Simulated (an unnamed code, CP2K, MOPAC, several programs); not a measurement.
Energy against volume for CsCdF3, cubic perovskite, at fixed shape and fractional coordinates, computed by several methods (PBE and r2SCAN, where shown, with plane waves in the unnamed code); the cell shown is that of r2SCAN. The symmetry is Pm-3m (No. 221, cubic); a = 4.476 Å in the conventional setting, 17.94 Å³ an atom. Around Cs lie 12 F at 3.17 Å; around Cd lie 6 F at 2.24 Å; around F lie 2 Cd at 2.24 Å and 4 Cs at 3.17 Å. The cell comes from a prototype generator: it can be a known phase or a hypothetical one. Spin polarisation is off. Energies count from each curve's lowest point; fits are third-order Birch-Murnaghan.

```cif
data_structure
_symmetry_space_group_name_H-M 'P 1'
_symmetry_Int_Tables_number 1
_cell_length_a 4.4764
_cell_length_b 4.4764
_cell_length_c 4.4764
_cell_angle_alpha 90.000
_cell_angle_beta 90.000
_cell_angle_gamma 90.000
_cell_volume 89.70
loop_
_atom_site_label
_atom_site_type_symbol
_atom_site_fract_x
_atom_site_fract_y
_atom_site_fract_z
_atom_site_occupancy
Cs1 Cs 0.00000 0.00000 0.00000 1
Cd1 Cd 0.50000 0.50000 0.50000 1
F1 F 0.50000 0.50000 0.00000 1
F2 F 0.50000 0.00000 0.50000 1
F3 F 0.00000 0.50000 0.50000 1
```

Task: r2SCAN, on the shape of its own relaxed cell, gives
```csv
V (Å³/atom),E (meV/atom)
16.863,14.82
17.401,3.47
17.939,0.00
18.477,3.09
19.016,11.69
```
What equilibrium volume and bulk modulus follow?

Result: V₀ = 17.94 Å³ an atom and B₀ = 65 GPa.

PBE, on the shape of its own relaxed cell:
```tsv
V (Å³/atom)	E (meV/atom)
17.748	12.95
18.314	3.10
18.880	0.00
19.447	2.62
20.013	9.86
```
V₀ = 18.89 Å³ an atom and B₀ = 53 GPa.

PM7 (MOPAC), on the shape of the cell shown, as a cluster of 40 atoms at the zone centre:
```tsv
V (Å³/atom)	E (meV/atom)
15.787	337.33
16.863	145.98
17.939	38.22
19.016	0.00
20.092	9.41
```
The points scatter about the fit by more than 0.3 meV an atom, so no fit is quoted.

PBE/DZVP (CP2K), on the shape of the cell shown:

| V (Å³/atom) | E (meV/atom) |
| --- | --- |
| 15.787 | 140.30 |
| 16.863 | 54.99 |
| 17.939 | 10.73 |
| 19.016 | 0.00 |
| 20.092 | 6.38 |

The points scatter about the fit by more than 0.3 meV an atom, so no fit is quoted.

light PBE (260 eV and a coarse mesh), on the shape of the cell shown:
```
V (Å³/atom)  E (meV/atom)
     16.504         25.06
     17.222          0.00
     17.939         19.14
     18.657         20.53
     19.374        200.13
     20.092         31.49
```
The points scatter about the fit by more than 0.3 meV an atom, since at so low a cutoff the number of plane waves jumps with the volume, so no fit is quoted.

Wall times, where recorded: PBE single point in the unnamed code (11 runs, 5 atoms), 0.4 to 1.4 s each on 2 threads; r2SCAN single point in the unnamed code (5 runs, 5 atoms), 3 to 3.8 s each on 2 threads. They ran on Arm Neoverse V2. The times give a sense of scale, and aren't a controlled comparison. The hosts were shared, so the times are rough. The unnamed code was a development build.
